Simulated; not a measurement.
Relaxed sheet of Hf₂CO₂ (a trial structure of the M2XT2 fcc type), cell area A = 9.206 Å²:

```
CELL_PARAMETERS angstrom
3.26040 0.00000 0.00000
-1.63020 2.82359 0.00000
0.00000 0.00000 34.00000
ATOMIC_POSITIONS crystal
Hf 0.33333 0.66667 0.54047
Hf 0.66667 0.33333 0.45953
C 0.00000 0.00000 0.50000
O 0.66667 0.33333 0.56808
O 0.33333 0.66667 0.43192
```

Computed with DFT PBE+D3(BJ), scalar-relativistic, plane waves, PAW. Settings: cutoff 420 eV, Γ-centred mesh 9×9×1 on the computed 5-atom cell, Gaussian smearing of 0.02 eV; no spin polarisation. No periodic images along c.

Under strain along x with y held, atoms relaxed, stress positive in compression; ΔE is the free energy at this smearing, of which the stress is the derivative:

```csv
strain (%),σxx (N/m),σyy (N/m),ΔE (meV/cell),thickness (Å)
-2,5.986,1.529,33.75,4.672
+2,-5.394,-1.439,31.63,4.589
```

**Question.** Which in-plane elastic constants follow from the stresses?

**Answer.** Central differences over Δε = 0.04 give C11 = 284.5 N/m from the stress along the strain and C12 = 74.2 N/m from the stress across it. The sheet is hexagonal, so C22 = C11: Poisson's ratio is C12/C11 = 0.26, Young's modulus (C11² − C12²)/C11 = 265 N/m and the shear modulus (C11 − C12)/2 = 105.1 N/m.

**Question.** Do the energies agree?

**Answer.** The second difference [ΔE(−ε) + ΔE(+ε)]/(A·ε²) = (33.75 + 31.63) meV/(9.206 Å² × 0.0004) × 16.02 N/m per eV/Å² = 284.4 N/m should equal C11 = 284.5 N/m; they differ by 0.0 %, so the two routes agree. The stress in compression and in tension differ in size because of the third-order constants.

**Question.** The unstrained thickness between the outer atoms is 4.629 Å. How does it respond?

**Answer.** d ln t/dε = (4.589 − 4.672)/(4.629 × 0.04) = -0.45: the sheet thins as it is stretched, as its bonds turn towards the plane.

The sheet is stiff in its plane, and because C11 is positive and exceeds C12, it resists every small homogeneous in-plane strain. Hexagonal symmetry makes this linear response isotropic. The stiffness fits the bonding expected from formal charges: Hf(IV) gives up its valence electrons to carbide and oxide, so the bonding states of mainly C and O p character, with Hf d admixture, are filled, while the mainly Hf d states stay empty. Stretching therefore works against strong polar-covalent Hf–C and Hf–O bonds. The larger stress in compression reflects their anharmonicity, as repulsion steepens faster than attraction grows.

The thinning shows that part of the strain is taken up by bond rotation, which costs less than bond stretching alone. The value of -0.45 belongs to a clamped width; a sheet free to contract sideways would thin less, since that contraction itself thickens it. These homogeneous strains don't test stability against finite-wavelength distortions or a different arrangement of the oxygen atoms.

Wall times with 5 atoms in the input, where recorded: PBE+D3(BJ) cell relaxation, 20 s; PBE+D3(BJ) relaxation (3 runs), 2.4 to 3 min each. They ran on one thread (processor not recorded). Launch command: `dft run input.yaml --threads 1 --pin off --max-ram 3072MiB --backend cpu --events-out ev --progress --plain --runs-dir out`. This isn't a like-for-like benchmark. The program was a development build.
